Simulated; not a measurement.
InAs (zincblende) under strain

Zincblende InAs, relaxed with r2SCAN in a plane-wave code. Space group F-43m (No. 216), cubic; conventional cell a = 6.109 Å, 28.50 Å³ an atom. In has 4 As at 2.65 Å; As has 4 In at 2.65 Å.

The axes x, y and z are those of this cell:
```xyz
2
Lattice="0.0000 3.0546 3.0546 3.0546 0.0000 3.0546 3.0546 3.0546 0.0000" Properties=species:S:1:pos:R:3 pbc="T T T"
In    0.0000    0.0000    0.0000
As    1.5273    1.5273    1.5273
```

Unstrained: HSE06 gives a direct gap of 0.358 eV at Γ. Meshes: HSE06 6×6×6. Strains are changes of length per length, and xy shears are angles. After each strain the atoms were relaxed again with r2SCAN within the symmetry that the strain leaves, so tilts or polar shifts that break it weren't tested; points keep the names that they have in the unstrained zone. No spin polarisation and no zero-point or thermal motion.

Changes of the least gap in eV (an overlap counts as a negative gap):
```csv
strain,volume change (%),space group,HSE06
uniaxial -2.88 % along x,-2.9,I-4m2,+0.073
"biaxial +0.61 % in x and y, z held",+1.2,I-4m2,-0.092
"xy shear, engineering strain (angle) +2.39 %",0.0,Imm2,-0.085
```

Uniaxial -2.88 % along x, other directions held. HSE06: the gap goes from 0.358 to 0.431 eV (+0.073 eV); with HSE06 the top three valence levels at Γ, degenerate before, become 1+2 from the top over 145 meV.

Biaxial +0.61 % in x and y, z held. HSE06: the gap goes from 0.358 to 0.266 eV (-0.092 eV); with HSE06 the top three valence levels at Γ, degenerate before, become 1+2 from the top over 30 meV.

Xy shear, engineering strain (angle) +2.39 %. HSE06: the gap goes from 0.358 to 0.273 eV (-0.085 eV); with HSE06 the top three valence levels at Γ, degenerate before, become 1+1+1 from the top over 160 meV.

Spin-orbit coupling is left out, which matters wherever the heavy atoms make up the band edges.

The meshes of the hybrids are coarse, so their gaps aren't converged to the digits shown.

The splittings at Γ are without spin-orbit coupling, which regroups them where it is of like size or larger.

Run times: 4 timed runs behind this (HSE06 single point; inputs of 2 atoms) needed 29 to 73 s of wall time each, on 2 to 4 threads of AMD EPYC 7R13 (Zen 3), where recorded, plus one NVIDIA H100 GPU for one of the runs. Some hosts were shared, and the program was a development build.
